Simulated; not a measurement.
Cu Kα1 powder pattern (kinematic, no thermal factors).
```csv
2θ (°),relative intensity
25.62,22
33.10,100
41.93,11
45.16,32
49.78,12
52.64,4
57.12,22
63.31,20
69.46,4
70.99,11
71.82,3
75.64,19
83.37,5
86.79,5
88.23,7
```

The pattern is computed from a structure relaxed with the program, DFT PBE, scalar-relativistic, plane waves, PAW, and for the lanthanide a 4f-in-core norm-conserving potential. No spin polarisation. Its elements are Au, N, Tm.

Q: Give the structure.

A: TmAuN₂.
Space group P-6m2 (No. 187). a = 4.012 Å, b = 4.012 Å, c = 4.306 Å, α = 90.00°, β = 90.00°, γ = 120.00°
```json
{"atom": "Tm", "site": "1f", "symmetry": "-6m2", "x": "0.6667", "y": "0.3333", "z": "0.5000"}
{"atom": "Au", "site": "1c", "symmetry": "-6m2", "x": "0.3333", "y": "0.6667", "z": "0.0000"}
{"atom": "N", "site": "2g", "symmetry": "3m.", "x": "0.0000", "y": "0.0000", "z": "0.6509"}
```

A pattern alone doesn't exclude other cells with like lines; this is the one computed.

Another cell of TmAuN2 relaxed alike, in Cmmm, lies 167 meV/atom lower, so this cell isn't the stable form at this level.

The cell was found from a structure generator's guess, not taken from experiment.

The lanthanide is trivalent by construction, without f bands, f moments or other valences.

Wall time of the runs with 4 atoms in the input, where recorded: PBE single point, 2 min; PBE cell relaxation (2 runs), 3.5 min each. They ran on one thread of Arm Neoverse V1. This isn't a like-for-like benchmark. The hosts were shared with other jobs. The program was a development build.
